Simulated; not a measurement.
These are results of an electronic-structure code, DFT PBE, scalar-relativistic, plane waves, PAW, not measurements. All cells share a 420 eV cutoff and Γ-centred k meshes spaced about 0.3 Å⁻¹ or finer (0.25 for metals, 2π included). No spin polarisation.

Relaxed structures of Nb5N, with energies over the first row. Coordination counts Nb atoms around N (those within 1.25 times the shortest such distance or 1.15 times the sum of covalent radii; a plus sign parts nearer from farther groups).

```csv
#,form,sites,V (Å³/atom),coordination,ΔE (meV/atom)
1,I4/mmm,"Nb 4e, 2b, 4e; N 2a",16.0,N 2+4,0
2,P4/nmm,"Nb 2c, 2c, 2c, 2c, 2c; N 2c",15.7,N 6,46
3,I4/m,"Nb 2a, 8h; N 2b",16.2,N 6,87
```

A further structure, relaxed alike:

```yaml
crystal:
  lattice:
    - [3.13573, 0.00000, 0.00000]
    - [-1.56786, 2.71562, 0.00000]
    - [0.00000, 0.00000, 11.43850]
  atoms:
    - { symbol: Nb, position: [0.33333, 0.66667, 0.10602] }
    - { symbol: Nb, position: [0.66667, 0.33333, 0.89398] }
    - { symbol: Nb, position: [0.66667, 0.33333, 0.31358] }
    - { symbol: Nb, position: [0.33333, 0.66667, 0.68642] }
    - { symbol: Nb, position: [0.00000, 0.00000, 0.50000] }
    - { symbol: N, position: [0.00000, 0.00000, 0.00000] }
```

Question: Place it among the others.

Answer: It is the highest, 131 meV/atom above row 1, with space group P-3m1 (No. 164) and 16.2 Å³/atom. Counting Nb atoms around N, this cell has N 6 and row 1 has N 2+4. Nb on a site of symmetry 3m is surrounded by 3 N at 2.18 Å and 12 Nb at 2.99–3.14 Å; around Nb on a second site of symmetry 3m lie 3 Nb at 2.80 Å and 9 Nb at 2.99–3.14 Å; Nb on a site of symmetry -3m is surrounded by 6 Nb at 2.80 Å and 6 Nb at 3.14 Å; around N lie 6 Nb at 2.18 Å.

With atoms moved at random, row 1 came back. Row 2, row 3 and the further cell had no clear such test and can be saddle points.

Cost: 4 of the runs behind this (PBE cell relaxation; inputs of 6 to 12 atoms) took 90 s to 4.6 min of wall time each, on one thread of Arm Neoverse V1. Launch command: `dft run input.yaml --threads 1 --pin off --max-ram 2560MiB --backend cpu --events-out ev --progress --plain --runs-dir out`. The hosts were shared, so the times are rough. The program was a development build.
